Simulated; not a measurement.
## Forms of Zn3CdSe4: one energy to predict

These are results of an electronic-structure code, DFT PBE, scalar-relativistic, plane waves, PAW, not measurements. All cells share a 420 eV cutoff and Γ-centred k meshes spaced about 0.3 Å⁻¹ or finer (0.25 for metals, 2π included). No spin polarisation.

These are static total energies at zero pressure. Rows are sorted by volume; energies count from the lowest form computed. Coordination counts Se atoms around Cd and Zn (those within 1.25 times the shortest such distance or 1.15 times the sum of covalent radii).

```
row    form    source  atoms  coordination  V (Å³/atom)  gap on mesh (eV)  ΔE (meV/atom)
  1   I-42m  invented      8    Zn 4, Cd 4         25.0              0.93              0
  2  Pmn2_1  invented     16    Zn 4, Cd 4         25.0              0.96              1
  3   P-4m2  invented      8    Zn 4, Cd 4         25.0              0.89              2
  4   P-43m  invented      8    Zn 4, Cd 4         25.0              0.92              5
  5     R3m  invented      8    Zn 4, Cd 4         25.0              0.75              ?
  6    P3m1  invented      8    Zn 4, Cd 4         25.0              0.78             15
```

The cell of row 5:

Space group R3m:H (No. 160). a = 4.127 Å, b = 4.127 Å, c = 40.712 Å, α = 90.00°, β = 90.00°, γ = 120.00°
| atom | site | symmetry | x | y | z |
| --- | --- | --- | --- | --- | --- |
| Zn | 3a | 3m | 0.0000 | 0.0000 | 0.2472 |
| Zn | 3a | 3m | 0.3333 | 0.6667 | 0.1669 |
| Zn | 3a | 3m | 0.6667 | 0.3333 | 0.0865 |
| Cd | 3a | 3m | 0.0000 | 0.0000 | 0.0014 |
| Se | 3a | 3m | 0.0000 | 0.0000 | 0.3079 |
| Se | 3a | 3m | 0.3333 | 0.6667 | 0.2278 |
| Se | 3a | 3m | 0.0000 | 0.0000 | 0.0669 |
| Se | 3a | 3m | 0.6667 | 0.3333 | 0.1474 |

**Question.** How far above the lowest form does the open row lie?

**Answer.** 10 meV/atom, which puts it above row 4 and level, within the accuracy, with row 6. Counting Se atoms around Cd and Zn, row 5 and the lowest form (row 1) both have Zn 4, Cd 4.

An observed structure of this formula, if there is one, may be missing.

Kohn–Sham gaps at this level usually fall short of measured ones. Cells relaxed within their symmetry can be saddle points. Some candidate types were left out of the draw beforehand, so a known form may be missing.

Timing: 12 of the runs behind this (PBE cell relaxation; inputs of 8 to 16 atoms) took 9.9 s to 6.6 min of wall time each (median 61 s), on one thread of Intel Xeon 6975P-C (Granite Rapids). Launch command: `dft run input.yaml --threads 1 --pin off --max-ram 2560MiB --backend cpu --events-out ev --progress --plain --runs-dir out`. The hosts were shared with other jobs. The program was a development build.
